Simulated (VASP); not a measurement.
Crystal: MoBr3.

```xyz
4
Lattice="4.8433 0.0000 0.0000 0.0000 4.8433 0.0000 0.0000 0.0000 4.8433" Properties=species:S:1:pos:R:3 pbc="T T T"
Mo    0.0000    0.0000    0.0000
Br    0.0000    2.4217    2.4217
Br    2.4217    0.0000    2.4217
Br    2.4217    2.4217    0.0000
```

The cell was built by a generator and needn't be a form met in nature.

```yaml
Program: VASP 6.6.1
Task: relaxation of cell and atoms
Functional: PBE
Potentials_or_basis: VASP PAW PBE potentials, release 64 (Mo_sv, Br)
Cutoff: 520 eV
k_mesh: 3 × 3 × 3
Occupations: gaussian, width 0.15 eV
Spin: no spin polarisation
```

At the start: pressure -7.6 GPa; volume 28.40 Å³/atom.

Question: Where does the relaxation end?

Answer: Over 3 steps the energy falls by 187.9 meV/atom and the volume is 22.23 Å³/atom (-21.7 %); space group Pm-3m (No. 221, to 0.05 Å).

Step by step:
```
step  energy change (eV)  largest force (eV/Å)  pressure (GPa)  volume (Å³)
   1              0.0000                0.0000           -7.60       113.61
   2             -0.7234                0.0000           -2.33        92.87
   3             -0.7516                0.0000            0.13        88.91
```

Final structure:
```cif
data_structure
_symmetry_space_group_name_H-M 'P 1'
_symmetry_Int_Tables_number 1
_cell_length_a 4.4633
_cell_length_b 4.4633
_cell_length_c 4.4633
_cell_angle_alpha 90.000
_cell_angle_beta 90.000
_cell_angle_gamma 90.000
_cell_volume 88.91
loop_
_atom_site_label
_atom_site_type_symbol
_atom_site_fract_x
_atom_site_fract_y
_atom_site_fract_z
_atom_site_occupancy
Mo1 Mo 0.00000 0.00000 0.00000 1
Br1 Br 0.00000 0.50000 0.50000 1
Br2 Br 0.50000 0.00000 0.50000 1
Br3 Br 0.50000 0.50000 0.00000 1
```

Caveat: the k mesh is coarse (spacing up to 0.43 Å⁻¹), so the values aren't converged; the volume moved by over 15 % at a fixed basis, so the end points are rough; an odd number of electrons without spin polarisation forces a metal; a magnetic or distorted state may lie lower; the relaxation stopped at a loose force limit of 0.08 eV/Å, so its end isn't a converged minimum.

Cost: the PBE cell relaxation behind this (4 atoms in its input) took 28 s of wall time on one MPI rank of Intel Xeon Platinum 8559C (Emerald Rapids). Command: `mpirun -np 1 vasp_std > vasp.out`. The host was shared with other jobs.
